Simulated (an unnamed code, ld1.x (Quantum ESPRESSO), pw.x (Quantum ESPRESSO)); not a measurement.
**hafnium: does the TM potential hold in the solid?**

- Element: Hf
- Generator: ld1.x (Quantum ESPRESSO) 7.5
- Type: norm-conserving Troullier–Martins (Kleinman–Bylander form)
- Functional: PBE
- Relativity: scalar-relativistic
- Frozen core: [Xe] 4f14
- Valence charge: 4
- Reference configuration: 5d2 6s2 6p0
- Partial waves: 6s (bound): rc 2.55 bohr; 6p (bound, empty): rc 4.20 bohr; 5d (bound): rc 2.20 bohr
- Local potential: all-electron potential smoothed inside 2.80 bohr (lloc = -2)
- Core correction: none

Crystal test: bcc Hf in pw.x 7.5, no spin, 13³ k-points, Fermi–Dirac smearing 0.01 Ry, cutoffs 40/160 Ry. The reference is all-electron LAPW (unnamed code) with the same functional, mesh and smearing; V0 and B0 come from Birch–Murnaghan fits to the pressures at five volumes. Errors are pseudo minus all-electron; Δ is the rms difference of the E(V) curves that follow from these fits, minima aligned, over ±6 % about the mean V0. Mesh and smearing are coarse, so the numbers serve the comparison and aren't converged zero-temperature values; the lattice is a test structure that the element need not adopt.

| V (Å³/atom) | P all-electron (GPa) | P pseudo (GPa) |
| --- | --- | --- |
| 21.255 | 5.72 | 7.28 |
| 21.815 | 2.83 | 4.40 |
| 22.374 | 0.21 | 1.80 |
| 22.933 | -2.14 | -0.56 |
| 23.493 | -4.26 | -2.69 |

All-electron: a0 = 3.553 Å (V0 = 22.42 Å³/atom), B0 = 98.4 GPa.

Pseudopotential: mean pressure error (GPa): +1.57; a0 (Å): 3.572; a0 error (%): +0.55; B0 error (%): -4.9; Δ (meV/atom): 7.7. The largest radius (4.20 bohr) exceeds half the bond length (2.90 bohr), so the spheres overlap, which is one possible source of error among others. This is a poor potential for the solid. The logarithmic derivative shows an extra or strongly shifted pseudo pole above the reference energy (s near 1.50 Ry).

Q: At the middle volume, how do free energy and pressure move when the wave cutoff is lowered (ecutrho kept at four times it)?

A:

```json
{"cutoff (Ry)": "18", "shift of F (meV/atom)": "+428.0", "shift of P (GPa)": "-9.41"}
{"cutoff (Ry)": "24", "shift of F (meV/atom)": "+46.0", "shift of P (GPa)": "-1.92"}
{"cutoff (Ry)": "32", "shift of F (meV/atom)": "+0.8", "shift of P (GPa)": "-0.07"}
```

The run at the middle volume (84 k-points, 7 iterations) took about 3.8 s on one core of a shared host (Neoverse-V2, 32 threads, 247 GiB, load 14).
